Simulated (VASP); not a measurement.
From VASP inputs to the unnamed code: CdTe (strained zincblende)

INCAR

```
ISMEAR = 0
LREAL = .FALSE.
NSW = 0
LASPH = .TRUE.
ALGO = Normal
LCHARG = .FALSE.
IBRION = -1
LWAVE = .FALSE.
EDIFF = 1E-7
PREC = Accurate
NBANDS = 16
METAGGA = R2SCAN
NELM = 120
SIGMA = 0.01
ENCUT = 520
ISIF = 2
```

KPOINTS

```
KPOINTS created by Atomic Simulation Environment
0
Gamma
6 6 6
0 0 0
```

KPOINTS_OPT

```
special points
6
Reciprocal
0.0000000000 0.0000000000 0.0000000000 1
-0.5000000000 -0.5000000000 0.0000000000 1
-0.3750000000 -0.3750000000 0.2500000000 1
-0.3750000000 0.0000000000 0.3750000000 1
0.0000000000 0.0000000000 0.5000000000 1
-0.5000000000 -0.2500000000 0.2500000000 1
```

POSCAR

```
Cd Te
 1.0000000000000000
     0.1190431364000000    3.3005995989999999    3.3005995989999999
     3.3005995989999999    0.1190431364000000    3.3005995989999999
     3.3005995989999999    3.3005995989999999    0.1190431364000000
 Cd  Te
   1   1
Cartesian
  0.0249508207790779  0.0249508207790779  0.0249508207790779
  1.6551097628209219  1.6551097628209219  1.6551097628209219
```

VASP ran with the recommended PBE PAW datasets (18 valence electrons in the cell).

Translate these files to an unnamed-code input.



```yaml
crystal:
  lattice:
    - [0.1190431364, 3.300599599, 3.300599599]
    - [3.300599599, 0.1190431364, 3.300599599]
    - [3.300599599, 3.300599599, 0.1190431364]
  atoms:
    - { symbol: Cd, position: [0.0037127859, 0.0037127859, 0.0037127859] }
    - { symbol: Te, position: [0.2462872141, 0.2462872141, 0.2462872141] }
kpoints:
  mp_grid: { grid: [6, 6, 6] }
  band_path:
    path:
      - [0.0, 0.0, 0.0]
      - [-0.5, -0.5, 0.0]
      - [-0.375, -0.375, 0.25]
      - [-0.375, 0.0, 0.375]
      - [0.0, 0.0, 0.5]
      - [-0.5, -0.25, 0.25]
    npoints: 1
hamiltonian:
  xc: r2scan
scf:
  occupations: { method: fixed }
  n_extra_bands: 4
output:
  forces: true
  stress: true
  eigenvalues: true
```

Other inputs would serve too.

```json
{"": "gap between bands v and c", "VASP": "1.12 eV", "unnamed code": "1.12 eV"}
{"": "least direct gap", "VASP": "1.12 eV", "unnamed code": "1.12 eV"}
{"": "pressure", "VASP": "1.6 GPa", "unnamed code": "1.5 GPa"}
```

The two codes use different PAW datasets and cutoffs. VASP's cell holds 18 valence electrons and the unnamed code's 36. The unnamed code's stress includes a Pulay correction; VASP's doesn't.

Run time: the r2SCAN single point behind this (2 atoms in its input) needed 2.2 min on one MPI rank of Intel Xeon Platinum 8488C. Launch command: `mpirun -np 1 vasp_std`. The host was shared with other jobs.
